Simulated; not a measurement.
Computed with an electronic-structure code, DFT PBE, scalar-relativistic, plane waves, PAW. Settings: cutoff 420 eV, Γ-centred meshes spaced at most about 0.3 Å⁻¹, and about 0.25 Å⁻¹ or finer for metals (2π included), Gaussian smearing. No spin polarisation.

These are static total energies at zero pressure.

Compare these two cells of Sn3GeSe4, each relaxed at this level.

A.

```
Sn Ge Se
1.0
     5.97161    0.00000    0.00000
     0.00000    5.97161    0.00000
     0.00000    0.00000    5.97161
Sn Ge Se
3 1 4
Direct
  0.50000 0.00000 0.50000
  0.00000 0.50000 0.50000
  0.50000 0.50000 0.00000
  0.00000 0.00000 0.00000
  0.50000 0.50000 0.50000
  0.00000 0.50000 0.00000
  0.50000 0.00000 0.00000
  0.00000 0.00000 0.50000
```

B.

```
Sn Ge Se
1.0
    -2.98736    2.98736    5.96670
     2.98736   -2.98736    5.96670
     2.98736    2.98736   -5.96670
Sn Ge Se
3 1 4
Direct
  0.50000 0.50000 0.00000
  0.75000 0.25000 0.50000
  0.25000 0.75000 0.50000
  0.00000 0.00000 0.00000
  0.75890 0.75890 0.00000
  0.24110 0.24110 0.00000
  0.50000 0.00000 0.50000
  0.00000 0.50000 0.50000
```

Task: Which placement of the atoms is lower in energy, and by how much?

Result: They are level within the accuracy (4 meV/atom apart, with B the lower in these runs). The two share one framework of sites and differ in which element sits where. A has Sn and Ge ordered on rock salt sites, space group Pm-3m (No. 221), 26.6 Å³/atom and no gap on its mesh; B has Sn and Ge ordered on rock salt sites, space group I4/mmm (No. 139), 26.6 Å³/atom and no gap. Counting Se atoms around Ge and Sn (those within 1.25 times the shortest such distance or 1.15 times the sum of covalent radii; the shortest distance is added where it is long for a bond), A has Sn 6, Ge 6 from 3.0 Å and B has Sn 6, Ge 6 from 2.9 Å. In A, Sn is surrounded by 6 Se at 2.99 Å; Ge has 6 Se at 2.99 Å; Se on a site of symmetry m-3m has 6 Sn at 2.99 Å; 1 more site not described. In B, Sn on a site of symmetry 4/mmm is surrounded by 6 Se at 2.99–3.09 Å; Ge has 6 Se at 2.88–2.99 Å; around Se on a site of symmetry 4mm lie 1 Ge at 2.88 Å and 5 Sn at 2.99–3.09 Å; 2 more sites not described. Both come from invented guesses. The lowest form computed isn't among them: it has Sn and Ge ordered on rock salt sites, space group Pm (No. 6), 27.2 Å³/atom and lies 15 meV/atom below the best shown.

The k mesh leaves some 4 meV/atom of noise in the energy of each metallic cell. The zero gap of Pm-3m may come from the functional, which often closes small gaps. Cells relaxed within their symmetry can be saddle points.
